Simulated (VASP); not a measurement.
MnS2, 3 atoms in the cell. It takes space group Fm-3m (No. 225, cubic). The conventional cell has a = 5.704 Å, b = 5.704 Å, c = 5.704 Å, α = 90.00°, β = 90.00°, γ = 90.00°. Mn (site symmetry m-3m) is surrounded by 8 S at 2.47 Å. S (site symmetry -43m) is surrounded by 4 Mn at 2.47 Å. Measurements of this composition are mostly on another form, of space group No. 205.

| Quantity | Value |
| --- | --- |
| Program | VASP 6.6.1 |
| Task | band structure |
| Functional | PBEsol |
| Potentials or basis | VASP PAW PBE potentials, release 64 (Mn_pv, S) |
| Cutoff | 520 eV |
| k mesh | 6 × 6 × 6 |
| Occupations | fermi-dirac, width 0.05 eV |
| Spin | collinear spin, ferromagnetic start |
| Starting moments | [4.0, 0.0, 0.0] μB |
| Further INCAR settings | ALGO = Normal; EDIFF = 1e-06 |

Potentials or basis: VASP PAW PBE potentials, release 64 (Mn_pv, S).

Launch:

```console
$ cat potpaw_PBE.64/Mn_pv/POTCAR potpaw_PBE.64/S/POTCAR > POTCAR
$ mpirun -np 1 vasp_std > vasp.out
```

Hardware: 1 thread of Intel(R) Xeon(R) Platinum 8259CL CPU @ 2.50GHz (Skylake/Cascade Lake), with other jobs on the host.

Task: Estimate the wall time of this run.

Result: It took 2.2 min on 1 thread of Intel(R) Xeon(R) Platinum 8259CL CPU @ 2.50GHz (Skylake/Cascade Lake) (shared host), peak memory 0.2 GiB. Counts: scf iterations 80, k points 16.
